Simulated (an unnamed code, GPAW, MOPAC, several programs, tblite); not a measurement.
# Many methods on one cell: Zr2CO2 (MXene monolayer)

Zr2CO2 (MXene monolayer), relaxed with r2SCAN in the unnamed code, was computed with several methods. The sheet's in-plane cell has a = 3.301 Å, b = 3.301 Å (γ = 120.0°), and its outermost atoms lie 4.61 Å apart along the normal. C is surrounded by 6 Zr at 2.36 Å; Zr is surrounded by 3 O at 2.11 Å and 3 C at 2.36 Å; O is surrounded by 3 Zr at 2.11 Å. (Calculated; spin-unpolarised; the phase may be known or hypothetical.)

```cif
data_structure
_symmetry_space_group_name_H-M 'P 1'
_symmetry_Int_Tables_number 1
_cell_length_a 3.3015
_cell_length_b 3.3015
_cell_length_c 33.2000
_cell_angle_alpha 90.000
_cell_angle_beta 90.000
_cell_angle_gamma 120.000
_cell_volume 313.39
loop_
_atom_site_label
_atom_site_type_symbol
_atom_site_fract_x
_atom_site_fract_y
_atom_site_fract_z
_atom_site_occupancy
C1 C 0.00000 0.00000 0.30120 1
Zr1 Zr 0.33333 0.66667 0.34334 1
Zr2 Zr 0.66667 0.33333 0.25907 1
O1 O 0.66667 0.33333 0.37066 1
O2 O 0.33333 0.66667 0.23175 1
```
Periodic in the plane only; c spans the vacuum.

Gaps and times are for a single point on this cell. Times are rough, from shared hosts (Arm Neoverse V2), and each method has its own mesh and cell size. PM6 (MOPAC): levels, charges or heat of formation failed a check of plausibility, so no values are given. PM6 (MOPAC), PM7 (MOPAC), GFN1-xTB (tblite), GFN2-xTB (tblite) treat a cluster of cells at its zone centre, which samples few k points: where these miss a band edge, the gap comes out too large for that reason alone. Gaps from k meshes are read at a limited set of points (mesh, symmetry points, PBE's band edges), so each method's own least gap may be somewhat smaller. xTB and the PM methods were fitted mostly to molecules, and can miss a solid's gap by electronvolts. GLLB-SC's gap includes the derivative discontinuity. d marks a direct gap, i an indirect one (no mark: not told apart), a dash a value that wasn't computed or didn't pass its checks.

```tsv
method	kind	gap (eV)	atoms computed	processor time
GFN1-xTB (tblite)	tight binding	0.72	45	–
GFN2-xTB (tblite)	tight binding	0.60	45	–
light PBE (260 eV, its own mesh)	light plane-wave	0.95 i	5	3 s
PM7 (MOPAC)	semi-empirical	5.21	45	–
PBE	semilocal	0.97 i	5	11 s
r2SCAN	semilocal	1.25 i	5	29 s
PM6 (MOPAC)	semi-empirical	–	45	–
GLLB-SC (GPAW)	model potential	1.97	5	–
```

Against r2SCAN (1.25 eV) the nearest gap at the points sampled is that of PBE (-0.27 eV) and the farthest that of PM7 (MOPAC) (+3.96 eV). r2SCAN is only a yardstick of convenience: semilocal gaps usually lie below measured ones, which GLLB-SC and hybrids aim to mend.

Spin-orbit coupling is left out.
